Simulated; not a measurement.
## La3ScN4 (ordering on wurtzite) by several functionals

All numbers come from an electronic-structure code. The calculation is non-magnetic, and the structure need not be a phase that has been made.

La3ScN4 as one 8-atom ordering (P3m1) on the wurtzite lattice, relaxed with r2SCAN. It is trigonal, P3m1 (No. 156); a = 4.002 Å, c = 11.579 Å in the conventional setting, 20.08 Å³ an atom. Sc has 4 N at 2.00–2.33 Å; La has 4 N at 2.39–2.51 Å; La has 4 N at 2.38–2.54 Å; La has 4 N at 2.39–2.49 Å; N has 1 Sc at 2.00 Å and 3 La at 2.38 Å; N has 4 La at 2.39–2.51 Å; N has 4 La at 2.39–2.54 Å; N has 3 Sc at 2.33 Å and 1 La at 2.49 Å.

```yaml
crystal:
  lattice:
    - [4.00208, 0.00000, 0.00000]
    - [-2.00104, 3.46591, 0.00000]
    - [0.00000, 0.00000, 11.57902]
  atoms:
    - { symbol: Sc, position: [0.33333, 0.66667, 0.99690] }
    - { symbol: La, position: [0.33333, 0.66667, 0.49061] }
    - { symbol: La, position: [0.66667, 0.33333, 0.21766] }
    - { symbol: La, position: [0.66667, 0.33333, 0.75829] }
    - { symbol: N, position: [0.33333, 0.66667, 0.16998] }
    - { symbol: N, position: [0.33333, 0.66667, 0.70697] }
    - { symbol: N, position: [0.66667, 0.33333, 0.43666] }
    - { symbol: N, position: [0.66667, 0.33333, 0.97293] }
```

Gaps on the r2SCAN cell, each the least over its mesh and the special points:
```tsv
level	k mesh	gap (eV)	kind	edges	least direct gap (eV)	rough cost
PBE	12×12×2	1.35	indirect	H → Γ	1.84	24 core-seconds
PBE+SOC	12×12×2	1.34	indirect	H → Γ	1.81	2.4 core-minutes
r2SCAN	12×12×2	1.69	indirect	H → Γ	2.11	27 core-seconds
HSE06	6×6×2	2.39	indirect	H → Γ	2.89	6 core-minutes
PBE0	6×6×2	3.08	indirect	H → Γ	3.61	6 core-minutes
```
PBE: smearing of 0.02 eV; the others have fixed occupations.
Wave cutoffs: 420 eV, 500 eV (r2SCAN).
Costs come from shared machines and give only the order; PBE's includes the band path. The runs had 4 threads of Intel(R) Xeon(R) 6975P-C (Granite Rapids) (shared host).

The HSE06 gap is indirect, 2.39 eV (H to Γ), below the direct gap of 2.89 eV at H. Spin-orbit coupling changes the PBE gap by -0.02 eV, to 1.34 eV.

r2SCAN covers 33 % of the step from PBE to HSE06, while HSE06 needs about 13 times r2SCAN's rough cost (on a coarser mesh). Spin-orbit coupling moves the least or the direct gap by up to 0.03 eV, so it can be left out where a tenth of an eV counts. All these functionals give a gap of the same kind, indirect.

r2SCAN (ground state on 6×6×2): The clamped-ion dielectric constant comes out as 6.55 along x and y, 6.54 along z. Born charges, averaged over directions: Sc +2.88, La +3.48 to +3.85, N -3.72 to -3.10 e.

Only the levels marked +SOC include spin-orbit coupling.

The meshes of the hybrids are coarse, so their gaps aren't converged to the digits shown.
